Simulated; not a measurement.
**Trial structures of SrWO4**

SrWO4 was placed in 6 structures, borrowed from other compounds or built from prototypes, and relaxed with PBEsol and then r2SCAN+rVV10 in a PAW code, symmetry kept. Energies are static, from a final single point; gaps are the least over its mesh and special points. The cells were built from prototypes, so some may not be known phases; spin polarisation is off.

```tsv
start	ends in	volume (Å³/atom)	energy, r2SCAN+rVV10 (meV/atom)	gap, r2SCAN+rVV10 (eV)	shaken (PBEsol)
InPS4 type (No. 82)	F-43m	36.60	0	5.39	returns (6 atoms)
BaSrI4 type (No. 166)	R-3m	12.01	33	2.06	falls 182 meV
CuTeO4 type (No. 65)	Cmmm	14.33	77	1.92	falls 179 meV
CaPbI4 type (No. 10)	P2/m	14.12	208	2.16	falls 233 meV
AlSbO4 type (No. 65)	Cmmm	14.33	77	1.93	falls 179 meV
VBO4 type (No. 82)	F-43m	36.61	0	5.39	returns (6 atoms)
```
Energies count from the lowest cell; the last column tells what a randomly displaced small cell does when relaxed without symmetry, which tests only the distortions that fit it.

Of the symmetric cells the lowest is the one started from VBO4 type (No. 82), which ends in F-43m (No. 216), 33 meV an atom below the next (BaSrI4 type (No. 166)). With PBEsol alone and the shaken cells counted, the lowest of the cells computed is the shaken one from BaSrI4 type (No. 166) (I-42m), about 66 meV an atom below the lowest symmetric cell, that from VBO4 type (No. 82). Other structures, not tried here, could lie lower.

The start from InPS4 type (No. 82) relaxes into the same structure as VBO4 type (No. 82). The start from CuTeO4 type (No. 65) relaxes into the same structure as AlSbO4 type (No. 65). The cells shaken are PBEsol's, whose volumes can differ from those tabled by ten per cent. The falls are PBEsol's, in meV an atom on the shaken cell's own mesh; a cell that falls isn't a minimum, and its place in the table may change once it distorts.

The cells in order of energy (the first three):
- VBO4 type (No. 82): F-43m, 36.61 Å³ an atom. Sr is surrounded by 4 O at 2.37 Å; W is surrounded by 4 O at 1.78 Å; O is surrounded by 1 W at 1.78 Å and 1 Sr at 2.37 Å.
- BaSrI4 type (No. 166): R-3m, 12.01 Å³ an atom. Sr has 8 O at 2.44–2.85 Å; W has 8 O at 1.86–2.14 Å; O has 1 W at 1.86 Å and 3 Sr at 2.44 Å; O has 3 W at 2.14 Å and 3 O at 2.17 Å and 1 Sr at 2.85 Å.
- AlSbO4 type (No. 65): Cmmm, 14.33 Å³ an atom. Sr has 6 O at 2.41–2.50 Å; W has 6 O at 1.84–2.00 Å and 2 W at 3.11 Å; O has 1 W at 1.84 Å and 2 Sr at 2.41 Å; O has 2 W at 2.00 Å and 1 Sr at 2.50 Å.

The lowest symmetric cell:
```
CELL_PARAMETERS angstrom
-3.38178 3.38178 4.80203
3.38178 -3.38178 4.80203
3.38178 3.38178 -4.80203
ATOMIC_POSITIONS crystal
Sr 0.00000 0.00000 0.00000
W 0.25000 0.75000 0.50000
O 0.14245 0.85659 0.28551
O 0.14305 0.85755 0.71413
O 0.57108 0.85695 0.71449
O 0.14341 0.42892 0.28587
```

No spin-orbit coupling is included; it can move band edges with weight on the heavy atoms by tenths of an eV.

For some runs the program warns that the potential is rough where the density is thin, which bears on empty states near the vacuum.

Wall time of the runs with 6 atoms in the input: r2SCAN+rVV10 single point (6 runs), 13 to 42 s each; PBEsol relaxation (12 runs), 19 s to 11 min each; r2SCAN+rVV10 relaxation (6 runs), 32 s to 3.1 min each. They ran on 2 threads of various AMD EPYC, Arm Neoverse and Intel Xeon processors. Launch command: `dft run input.yaml --threads 2 --pin off --max-ram 2211MiB --backend cpu --events-out ev --progress --plain --runs-dir out`. This isn't a like-for-like benchmark. The hosts were shared, so the times are rough. The program was a development build.
